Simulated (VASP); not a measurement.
# GaAs: deformation potentials

GaAs, F-43m (no. 216), 2 atoms in the cell. LDA, deformation potentials by finite strains; PAW potentials As, Ga_d (LDA set).

Variation: hydrostatic, xx deformation; Step (strain; for the hydrostatic kind the relative change of volume): 0.01; Strains: hydrostatic, xx.

## Input

INCAR.step1:
```
SYSTEM = GaAs
PREC = Accurate ; ENCUT = 380
EDIFF = 1E-8 ; LREAL = .FALSE.
LASPH = .TRUE. ; LWAVE = .FALSE.
LCHARG = .FALSE. ; ALGO = Normal
NELM = 100 ; ISMEAR = 0
SIGMA = 0.01 ; EFERMI = MIDGAP
GGA = CA ; IBRION = 2
ISIF = 3 ; NSW = 60
EDIFFG = -0.001
```

INCAR.step2, as INCAR.step1 but for:
```
- IBRION = 2
- ISIF = 3
- NSW = 60
- EDIFFG = -0.001
+ ISYM = 0
+ NBANDS = 17
```

INCAR.step3, as INCAR.step2 but for:
```
- ISYM = 0
+ ICORELEVEL = 1
```

INCAR.step5, as INCAR.step3 but for:
```
- ICORELEVEL = 1
- NBANDS = 17
+ IBRION = 2
+ ISIF = 2
+ NSW = 40
+ EDIFFG = -0.001
```

KPOINTS.step1:
```
k-points
0
Gamma
  9 9 9
```

KPOINTS.step2:
```
k-points
0
Gamma
  10 10 10
```

KPOINTS.step3:
```
k-points
0
Gamma
  7 7 7
```

KPOINTS_OPT:
```
Gamma, valence top, conduction bottom
3
Reciprocal
 0.0000000000  0.0000000000  0.0000000000 1
 0.0000000000  0.0000000000  0.0000000000 1
 0.0000000000  0.0000000000  0.0000000000 1
```

POSCAR.step1:
```
GaAs
1.0
    0.0000000000      2.8268500000      2.8268500000
    2.8268500000      0.0000000000      2.8268500000
    2.8268500000      2.8268500000      0.0000000000
As Ga
1 1
Direct
    0.7500000000      0.7500000000      0.7500000000
    0.0000000000      0.0000000000      0.0000000000
```

POSCAR.step2:
```
As Ga
 1.0000000000000000
    -0.0000000000000000    2.8027218104319793    2.8027218104319793
     2.8027218104319793    0.0000000000000000    2.8027218104319793
     2.8027218104319793    2.8027218104319793    0.0000000000000000
 As  Ga
   1   1
Direct
  0.7500000000000000  0.7500000000000000  0.7500000000000000
  0.0000000000000000  0.0000000000000000 -0.0000000000000000
```

POSCAR.step3:
```
As Ga
 1.0000000000000000
    -0.0000000000000000    2.7933949577875863    2.7933949577875863
     2.7933949577875863    0.0000000000000000    2.7933949577875863
     2.7933949577875863    2.7933949577875863    0.0000000000000000
 As  Ga
   1   1
Direct
  0.7500000000000001  0.7500000000000001  0.7500000000000001
  0.0000000000000000  0.0000000000000000 -0.0000000000000000
```

POSCAR.step4:
```
As Ga
 1.0000000000000000
    -0.0000000000000000    2.8120798044586559    2.8120798044586559
     2.8120798044586559    0.0000000000000000    2.8120798044586559
     2.8120798044586559    2.8120798044586559    0.0000000000000000
 As  Ga
   1   1
Direct
  0.7499999999999998  0.7499999999999998  0.7500000000000000
  0.0000000000000000  0.0000000000000000 -0.0000000000000000
```

POSCAR.step5:
```
As Ga
 1.0000000000000000
     0.0000000000000000    2.8027218104319793    2.8027218104319793
     2.7746945923276596    0.0000000000000000    2.8027218104319793
     2.7746945923276596    2.8027218104319793    0.0000000000000000
 As  Ga
   1   1
Direct
  0.7500000000000000  0.7500000000000000  0.7500000000000000
  0.0000000000000000  0.0000000000000000  0.0000000000000000
```

POSCAR.step6:
```
As Ga
   1.00000000000000
     0.0000000000000000    2.8027218104319793    2.8027218104319793
     2.7746945923276596    0.0000000000000000    2.8027218104319793
     2.7746945923276596    2.8027218104319793    0.0000000000000000
  As              Ga
     1     1
Direct
     0.7500000000000000    0.7500000000000000    0.7500000000000000
     0.0000000000000000    0.0000000000000000    0.0000000000000000
```

POSCAR.step7:
```
As Ga
 1.0000000000000000
     0.0000000000000000    2.8027218104319793    2.8027218104319793
     2.8307490285362991    0.0000000000000000    2.8027218104319793
     2.8307490285362991    2.8027218104319793    0.0000000000000000
 As  Ga
   1   1
Direct
  0.7500000000000000  0.7500000000000000  0.7500000000000000
  0.0000000000000000  0.0000000000000000 -0.0000000000000000
```

POSCAR.step8:
```
As Ga
   1.00000000000000
     0.0000000000000000    2.8027218104319793    2.8027218104319793
     2.8307490285362991    0.0000000000000000    2.8027218104319793
     2.8307490285362991    2.8027218104319793    0.0000000000000000
  As              Ga
     1     1
Direct
     0.7500000000000000    0.7500000000000000    0.7500000000000000
     0.0000000000000000    0.0000000000000000    0.0000000000000000
```

Commands (each step's output is kept before the next begins):
```
cat potpaw_LDA.64/As/POTCAR potpaw_LDA.64/Ga_d/POTCAR > POTCAR
cp INCAR.step1 INCAR
cp KPOINTS.step1 KPOINTS
cp POSCAR.step1 POSCAR
mpirun -np 2 vasp_std > vasp.out
cp CONTCAR POSCAR
cp INCAR.step2 INCAR
cp KPOINTS.step2 KPOINTS
cp POSCAR.step2 POSCAR
mpirun -np 2 vasp_std > vasp.out
cp INCAR.step3 INCAR
cp KPOINTS.step3 KPOINTS
cp POSCAR.step3 POSCAR
mpirun -np 2 vasp_std > vasp.out
cp POSCAR.step4 POSCAR
mpirun -np 2 vasp_std > vasp.out
cp INCAR.step5 INCAR
cp POSCAR.step5 POSCAR
mpirun -np 2 vasp_std > vasp.out
cp INCAR.step3 INCAR
cp POSCAR.step6 POSCAR
mpirun -np 2 vasp_std > vasp.out
cp INCAR.step5 INCAR
cp POSCAR.step7 POSCAR
mpirun -np 2 vasp_std > vasp.out
cp INCAR.step3 INCAR
cp POSCAR.step8 POSCAR
mpirun -np 2 vasp_std > vasp.out
```

## Result

- Gap deformation potential per relative change of volume (eV): -7.64
- The same for the direct gap at Gamma per relative change of volume (eV): -7.64
- Gap deformation potential per strain xx, mean over the states that are equal without strain (eV): -7.65

Shift of the valence top, mean over its states that are equal at rest, against the deepest core levels (eV):

| k point | per relative change of volume | per strain xx |
|---|---|---|
| 0.000 0.000 0.000 | 0.10 | 0.10 |

Shift of the conduction bottom, mean over its states that are equal at rest, against the deepest core levels (eV):

| k point | per relative change of volume | per strain xx |
|---|---|---|
| 0.000 0.000 0.000 | -7.54 | -7.54 |

Limits: Shifts of single edges take the deepest core levels as the reference, which a strain moves a little too.

VASP 6.6.1 took 150 s on 2 cores (Intel Xeon 6975P-C (Granite Rapids)), a shared host.
